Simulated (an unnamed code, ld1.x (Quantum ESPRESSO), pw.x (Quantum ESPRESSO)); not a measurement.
# Equation-of-state test of one RRKJ potential (Ni (Z = 28))

ld1.x (Quantum ESPRESSO) 7.5 input, shortened:

```
&input
   title='Ni', zed=28., rel=1, dft='PBESOL', iswitch=3,
   config='[Ar] 3d8 4s2 4p0'
 /
 &inputp
   pseudotype=2, tm=.false., rho0=0.001, lloc=0,
   nlcc=.false.
 /
3
4P  2  1   0.00   0.00  3.10  3.10  0.0
3D  3  2   8.00   0.00  1.50  1.50  0.0
4S  1  0   2.00   0.00  1.55  1.55  0.0
 &test
   configts(1)='3d8 4s2 4p0'
 /
```

Atomic tests: cutoffs needed: 80 Ry and 120 Ry (the cutoffs (Ry, on a coarse ladder) from which the occupation-weighted sum of valence levels, in a spherical-Bessel basis at the reference potential, stays within 10 and 1 mRy of its value at 400 Ry); ghost test: no extra level below or beside the all-electron valence levels (p, d, s, f tested) (spherical-Bessel basis up to 400 Ry, 20 bohr box); largest excitation error: -226 meV (all-electron minus pseudo) for 3d7 4s0 4p0, out of 7 test configurations.

Crystal test: bcc Ni in pw.x 7.5, no spin, 17³ k-points, Fermi–Dirac smearing 0.01 Ry, cutoffs 145/580 Ry. The reference is all-electron LAPW (unnamed code) with the same functional, mesh and smearing; V0 and B0 come from Birch–Murnaghan fits to the pressures at five volumes. Errors are pseudo minus all-electron; Δ is the rms difference of the E(V) curves that follow from these fits, minima aligned, over ±6 % about the mean V0. Mesh and smearing are coarse, so the numbers serve the comparison and aren't converged zero-temperature values; the lattice is a test structure that the element need not adopt. Spin polarisation and strong correlation are left out, which matters for this element.

All-electron: a0 = 2.754 Å (V0 = 10.44 Å³/atom), B0 = 224.2 GPa.

**Question.** How far does the potential miss the all-electron equation of state?

**Answer.** mean pressure error (GPa): +9.49; a0 (Å): 2.790; a0 error (%): +1.32; B0 error (%): -2.6; Δ (meV/atom): 20.4. The largest radius (3.10 bohr) exceeds half the bond length (2.25 bohr), so the spheres overlap, which is one possible source of error among others. This is a poor potential for the solid.

```csv
V (Å³/atom),P all-electron (GPa),P pseudo (GPa)
9.942,12.33,23.93
10.203,5.42,15.84
10.465,-0.55,8.82
10.727,-5.70,2.75
10.988,-10.14,-2.52
```

**Question.** At the middle volume, how do free energy and pressure move when the wave cutoff is lowered (ecutrho kept at four times it)?

**Answer.**

```json
{"cutoff (Ry)": "65", "shift of F (meV/atom)": "+1821.7", "shift of P (GPa)": "-255.84"}
{"cutoff (Ry)": "87", "shift of F (meV/atom)": "+94.9", "shift of P (GPa)": "-0.20"}
{"cutoff (Ry)": "116", "shift of F (meV/atom)": "+6.5", "shift of P (GPa)": "-0.31"}
```

Input at the middle volume:

```
&control
  calculation='scf', prefix='x', pseudo_dir='./', outdir='./tmp', tstress=.true., disk_io='none'
/
&system
  ibrav=0, nat=1, ntyp=1, ecutwfc=145, ecutrho=580, nbnd=12,
  occupations='smearing', smearing='fd', degauss=0.01
/
&electrons
  conv_thr=1e-09, mixing_beta=0.4, electron_maxstep=70
/
ATOMIC_SPECIES
Ni 1.0 Ni.UPF
CELL_PARAMETERS angstrom
  -1.37792765 1.37792765 1.37792765
  1.37792765 -1.37792765 1.37792765
  1.37792765 1.37792765 -1.37792765
ATOMIC_POSITIONS crystal
Ni 0.0000 0.0000 0.0000
K_POINTS automatic
17 17 17 0 0 0
```

```bash
pw.x < Ni.scf.in > Ni.scf.out
```

Lines of the output:

```
Message from routine setup:
     using ibrav=0 with symmetry is DISCOURAGED, use correct ibrav instead
     lattice parameter (alat)  =       4.5101  a.u.
     unit-cell volume          =      70.6213 (a.u.)^3
     number of electrons       =        10.00
     number of Kohn-Sham states=           12
     kinetic-energy cutoff     =     145.0000  Ry
     charge density cutoff     =     580.0000  Ry
     scf convergence threshold =      1.0E-09
     Exchange-correlation= PBESOL
     number of k points=   165  Fermi-Dirac smearing, width (Ry)=  0.0100
     iteration #  1     ecut=   145.00 Ry     beta= 0.40
     total energy              =     -72.40578434 Ry
     estimated scf accuracy    <       0.00745721 Ry
     iteration #  2     ecut=   145.00 Ry     beta= 0.40
     total energy              =     -72.40743030 Ry
     estimated scf accuracy    <       0.00128133 Ry
     iteration #  3     ecut=   145.00 Ry     beta= 0.40
     total energy              =     -72.40760535 Ry
     estimated scf accuracy    <       0.00028679 Ry
     iteration #  4     ecut=   145.00 Ry     beta= 0.40
     total energy              =     -72.40760961 Ry
     estimated scf accuracy    <       0.00000153 Ry
     iteration #  5     ecut=   145.00 Ry     beta= 0.40
     total energy              =     -72.40761005 Ry
     estimated scf accuracy    <       0.00000003 Ry
     iteration #  6     ecut=   145.00 Ry     beta= 0.40
     total energy              =     -72.40761005 Ry
     estimated scf accuracy    <       0.00000004 Ry
     iteration #  7     ecut=   145.00 Ry     beta= 0.40
     the Fermi energy is    14.7678 ev
!    total energy              =     -72.40761006 Ry
     estimated scf accuracy    <          1.1E-11 Ry
     smearing contrib. (-TS)   =      -0.00840263 Ry
     The total energy is F=E-TS. E is the sum of the following terms:
     one-electron contribution =      -5.49361968 Ry
     hartree contribution      =      15.58665176 Ry
     xc contribution           =     -12.61195928 Ry
     ewald contribution        =     -69.88028024 Ry
     convergence has been achieved in   7 iterations
          total   stress  (Ry/bohr**3)                   (kbar)     P=       88.22
     Message from routine punch:
     Nothing written, as per user request (disk_io='none')
```

The run at the middle volume (165 k-points, 7 iterations) took about 46 s on one core of a shared host (Neoverse-V1, 32 threads, 247 GiB, load 24).
